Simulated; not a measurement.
Two free-standing sheets computed with a PAW code: SiS2 (1T monolayer, relaxed with r2SCAN, a = 3.288 Å); WSi2P4 (MoSi2N4-type monolayer, relaxed with r2SCAN, a = 3.469 Å). Levels count from the vacuum; they are Kohn-Sham or hybrid levels of free sheets, without interface dipoles, strain from stacking or quasiparticle shifts. All cells are spin-unpolarised, without nuclear motion, and some may be hypothetical.

| level | SiS2 valence top (eV) | SiS2 conduction bottom (eV) | WSi2P4 valence top (eV) | WSi2P4 conduction bottom (eV) |
| --- | --- | --- | --- | --- |
| PBE | -6.49 | -5.06 | -5.07 | -4.56 |
| r2SCAN | -6.78 | -4.99 | -5.20 | -4.63 |
| HSE06 | -7.09 | -4.80 | -5.33 | -4.54 |
| PBE0 | -7.45 | -4.45 | -5.62 | -4.26 |

(1) Work out the band offsets of the pair with HSE06.

(2) Which type of alignment is that, and where do carriers collect?

(3) What is the lattice mismatch?

(4) Do the edges of SiS2 straddle the water redox levels at pH 0, −4.44 and −5.67 eV?

Results:

(1) Valence offset: -5.33 − (-7.09) = 1.76 eV, with WSi2P4 on top. Conduction offset: |-4.80 − (-4.54)| = 0.26 eV, with SiS2 lower.

(2) Type II: holes collect in WSi2P4 and electrons in SiS2, across an interlayer gap of -4.80 − (-5.33) = 0.53 eV. All levels in the table give this type.

(3) (3.469 − 3.288)/3.288 = +5.5 %, so a stack forms a moiré pattern or strains both layers.

(4) The conduction bottom, -4.80 eV, lies 0.36 eV below H⁺/H₂, and the valence top, -7.09 eV, 1.42 eV below O₂/H₂O: no.

No spin-orbit coupling is included; it can move band edges with weight on the heavy atoms by tenths of an eV.

Where an edge lies off the special points, it is a point of the mesh or the k point where a search put PBE's edge or least direct gap, reused for the other functionals, whose own edges may lie a little apart; PBE's own value is read along its path and can be a few hundredths of an eV high.

The meshes of the hybrids are coarse, so their gaps aren't converged to the digits shown.

For some runs the program warns that the potential is rough where the density is thin, which bears on empty states near the vacuum.

Run times: 12 timed runs behind this (inputs of 3 to 7 atoms) took 3 to 84 s of wall time each (median 11 s), on 2 to 4 threads of AMD EPYC 7R13 (Zen 3) or AMD EPYC 9R45 (Zen 5), plus one NVIDIA H100 GPU for 4 of the runs. Among them: PBE band structure (2 runs), 3 to 4.2 s each on 2 to 4 threads; HSE06 single point (2 runs), 16 to 84 s each on 2 to 4 threads, plus one NVIDIA H100 GPU for one of the runs. Launch command of the longest: `dft run input.yaml --threads 4 --pin off --max-ram 5529MiB --backend cpu --events-out ev --progress --plain --runs-dir out`. The times give a sense of scale, and aren't a controlled comparison. The hosts were shared, and the program was a development build.
